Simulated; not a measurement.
A plane-wave run on BaGe2Rh2

input.yaml

```yaml
crystal:
  lattice:
    - [0.0, 4.309487, 0.0]
    - [4.309487, 0.0, 0.0]
    - [2.154743, 2.154743, -5.394715]
  atoms:
    - { symbol: Rh, position: [0.75, 0.25, 0.5], spin: 1, spin_axis: [0.34777, 0.34777, -0.8707] }
    - { symbol: Rh, position: [0.25, 0.75, 0.5], spin: 1, spin_axis: [0.34777, 0.34777, -0.8707] }
    - { symbol: Ba, position: [0.0, 0.0, 0.0] }
    - { symbol: Ge, position: [0.38, 0.38, 0.24] }
    - { symbol: Ge, position: [0.62, 0.62, 0.76] }
  symmetry: { tolerance: 0.0003 }
kpoints:
  mp_grid: { grid: [6, 6, 6], shift: [0, 0, 0] }
  band_path:
    path:
      - [0.0, 0.0, 0.0]
      - [0.5, 0.5, 0.49999988]
      - [0.5, 0.5, 0.24999988]
      - [0.0, 0.5, -6.0e-08]
      - [0.0, 0.0, 0.0]
      - [0.0, 0.0, -0.5]
      - [0.0, 0.42023284, -0.28988363]
      - [0.0, 0.57976716, 0.28988351]
      - [0.0, 0.0, 0.0]
      - [0.5, 0.5, 0.49999988]
      - [0.42023284, 0.57976716, 0.49999988]
    npoints: 6
magnetization:
  noncollinear: true
  spin_orbit: true
scf:
  occupations: { method: gaussian, width: 0.0436 }
  lower_state_search: "off"
  max_iter: 200
hamiltonian:
  pseudopotentials: { kind: paw_fr }
  xc: pbe
basis:
  ecutwfc: 420
  fft_grid_basis: typed
output:
  forces: true
  stress: true
  eigenvalues: true
  bader: true
  populations: true
  elf: true
  write_potential: true
  volumetric_format: npy
  dos:
    e_range: [-12, 8]
    de: 0.05
    projected: { site_lists: { Ba: [Ba], Ge: [Ge], Rh: [Rh] } }
    method: { smearing: { sigma: 0.1, scheme: gaussian } }
checkpoint:
  read: saved_state
```

The run starts from an earlier solution of this cell. The state carries no moments; the state need not be the lowest.

Output (shortened):

```
SCF iter   1: F=—  Δρ=7.47e-3  dr2=4.02e-3  dr2_m=7.86e-5  |M|=1.46e-3 ∫|m|=4.40e-3 μB mc-row=0.0e0
SCF iter   2: F=—  Δρ=5.31e-3  dr2=1.96e-3  dr2_m=3.93e-5  |M|=1.42e-3 ∫|m|=3.69e-3 μB mc-row=0.0e0
SCF iter   3: F=—  Δρ=6.43e-4  dr2=6.92e-5  dr2_m=1.98e-5  |M|=1.38e-3 ∫|m|=3.07e-3 μB mc-row=0.0e0
SCF iter   4: F=—  Δρ=2.57e-4  dr2=2.54e-5  dr2_m=1.01e-5  |M|=1.24e-3 ∫|m|=2.62e-3 μB mc-row=0.0e0
SCF iter   5: F=—  Δρ=1.31e-4  dr2=3.37e-6  dr2_m=5.20e-6  |M|=1.12e-3 ∫|m|=2.26e-3 μB mc-row=0.0e0
SCF iter   6: F=—  Δρ=9.52e-5  dr2=1.69e-6  dr2_m=2.75e-6  |M|=1.00e-3 ∫|m|=1.95e-3 μB mc-row=0.0e0
SCF iter   7: F=—  Δρ=7.02e-5  dr2=3.17e-7  dr2_m=1.50e-6  |M|=8.91e-4 ∫|m|=1.68e-3 μB mc-row=0.0e0
SCF iter   8: F=—  Δρ=5.26e-5  dr2=1.30e-7  dr2_m=8.42e-7  |M|=7.94e-4 ∫|m|=1.46e-3 μB mc-row=0.0e0
SCF iter   9: F=—  Δρ=4.03e-5  dr2=5.14e-8  dr2_m=4.95e-7  |M|=7.07e-4 ∫|m|=1.27e-3 μB mc-row=0.0e0
SCF iter  10: F=—  Δρ=3.16e-5  dr2=1.98e-8  dr2_m=3.04e-7  |M|=6.29e-4 ∫|m|=1.11e-3 μB mc-row=0.0e0
SCF iter  11: F=-27356.9950 eV  Δρ=1.03e-5  dr2=5.31e-8  dr2_m=3.25e-8  |M|=2.99e-4 ∫|m|=4.77e-4 μB mc-row=0.0e0
SCF iter  12: F=-27356.9950 eV  Δρ=6.38e-6  dr2=6.49e-9  dr2_m=1.24e-8  |M|=1.81e-4 ∫|m|=2.77e-4 μB mc-row=0.0e0
SCF iter  13: F=-27356.9950 eV  Δρ=1.59e-6  dr2=1.43e-10  dr2_m=7.68e-10  |M|=4.54e-5 ∫|m|=6.61e-5 μB mc-row=0.0e0
SCF iter  14: F=-27356.9950 eV  Δρ=2.47e-7  dr2=3.48e-11  dr2_m=1.86e-11  |M|=6.17e-6 ∫|m|=8.43e-6 μB mc-row=0.0e0
Magnetization: |M| = 0.0000 μB,  M = (+0.0000, +0.0000,  0.0000) μB
Absolute magnetization: 0.0000 μB (∫|m|, with the PAW one-centre terms)
  site 0: m = (+0.0000, +0.0000,  0.0000) μB, |m| = 0.0000 μB  (R = 1.06 Å)
  site 1: m = (+0.0000, +0.0000,  0.0000) μB, |m| = 0.0000 μB  (R = 1.06 Å)
  site 2: m = ( 0.0000,  0.0000, +0.0000) μB, |m| = 0.0000 μB  (R = 1.37 Å)
  site 3: m = ( 0.0000,  0.0000, +0.0000) μB, |m| = 0.0000 μB  (R = 1.06 Å)
  site 4: m = ( 0.0000,  0.0000, +0.0000) μB, |m| = 0.0000 μB  (R = 1.06 Å)
Free energy (F): -27356.9950 eV
Harris-Foulkes:  -27356.9950 eV  (|F-HF|=1.42e-10)
Internal energy: -27356.9918 eV  (E = F + TS)
E sigma→0 (E₀):  -27356.9934 eV
Entropy (-TS):   -0.0032 eV (-0.639 meV/atom)
Fermi energy:    13.9004 eV
--- Per-component energies (eV) ---
  E_band       = -576.3854
  E_kinetic    = 1542.7814
  E_local      = -9661.3362  (includes V_loc(G=0)·N_el)
  E_nonlocal   = 1604.4182
  E_hartree    = 3984.0286
  E_xc         = -764.6231
  E_vxc        = -824.0917  (∫ρ·V_xc dr)
  E_paw        = -16448.8162  (= ΣΔE_a)
  E_vpaw       = -1206.2169  (= ΣTr[D̂ρ^β])
  E_aug_tail   = 0.0024  (compensation charges beyond the density's cutoff)
  E_ewald      = -7613.4468
  E_smearing   = -0.0032  (= −TS)
--- Forces (eV/Å), atoms counted from 1 ---
  atom   1  Rh     0.0000     0.0000     0.0000
  atom   2  Rh     0.0000     0.0000     0.0000
  atom   3  Ba     0.0000     0.0000     0.0000
  atom   4  Ge     0.0000     0.0000    -2.2663
  atom   5  Ge     0.0000     0.0000     2.2663
--- Stress (GPa, compression-positive) ---
       -1.3171       0.0000       0.0000
        0.0000      -1.3171       0.0000
        0.0000       0.0000       0.9963
  P = ⅓ Tr σ = -0.5460 GPa (-5.460 kbar)
--- Bader charges: 5 sites ---
  site symbol  charge [e]  shift [e]  m_x [muB]  m_y [muB]  m_z [muB]
     0     Rh     -0.4903     0.0012     0.0000     0.0000     0.0000
     1     Rh     -0.4902     0.0012     0.0000     0.0000     0.0000
     2     Ba      1.1729     0.0000     0.0000     0.0000     0.0000
     3     Ge     -0.0962     0.0012     0.0000     0.0000     0.0000
     4     Ge     -0.0962     0.0012     0.0000     0.0000     0.0000
```

Origin: a known structure type with other elements, at an estimated volume, so it need not be a known compound. Caveats: the SCF threshold is loose for a stress; atoms or cell far from equilibrium.

Run time: the run behind this (5 atoms in its input) took 6 min (wall time) on 2 threads (processor not recorded). The program was a development build.
